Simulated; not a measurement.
The elements of this relaxed trial crystal are hidden behind letters.

```
lattice vectors (Å)
   4.3974    0.0000    0.0000
  -2.1987    3.8083    0.0000
   0.0000    0.0000   10.7671
fractional positions
X 0.0000 0.0000 0.0003
Z 0.6667 0.3333 0.3337
Z 0.3333 0.6667 0.6662
Q 0.6667 0.3333 0.0833
Q 0.3333 0.6667 0.4167
Q 0.0000 0.0000 0.7497
```

Method: DFT PBE, scalar-relativistic, plane waves, PAW. Plane waves to 420 eV, a 12×12×4 mesh through Γ for the 6-atom cell and 0.01 eV Gaussian smearing; no spin polarisation.

- Space group: P3m1 (No. 156)
- Conventional cell: a = 4.397 Å, c = 10.767 Å
- Volume per atom: 30.05 Å³
- Density: 4.90 g/cm³
- Formation energy: −0.167 eV/atom
- Gap on the 12×12×4 mesh of the 6-atom cell: 0.06 eV

Energies are uncorrected and count from the elements' standard states at the same level.

Task: X is a p-block element of period 3, Z is a p-block element of period 4 and Q is a p-block element of period 5. Which elements are they?

Result: X = Al, Z = Ga, Q = Sb, so the formula is AlGa2Sb3. Density times volume gives a mean mass of 4.90 × 30.05/1.6605 = 88.7 u per atom, and this set has 88.6 u. Al is surrounded by 4 Sb at 2.69–2.70 Å; Ga on its first site has 4 Sb at 2.69–2.70 Å; Sb on its first site is surrounded by 3 Al at 2.69 Å and 1 Ga at 2.70 Å; 3 more sites not described. Other sets within the hints have nearly the same mass, so mass alone doesn't settle it; this one was computed.

Spin–orbit coupling, which can matter for Sb, is left out. Symmetry constrained the relaxation, so the result can be a saddle point.

Wall-clock times with 6 atoms in the input, where recorded: PBE single point, 12 s; PBE cell relaxation (2 runs), 65 s to 4.8 min each. They ran on one thread of Intel Xeon at 2.7 GHz. Launch command: `dft run input.yaml --threads 1 --pin off --max-ram 2560MiB --backend cpu --events-out ev --progress --plain --runs-dir out`. This isn't a like-for-like benchmark. The hosts were shared with other jobs. The program was a development build.
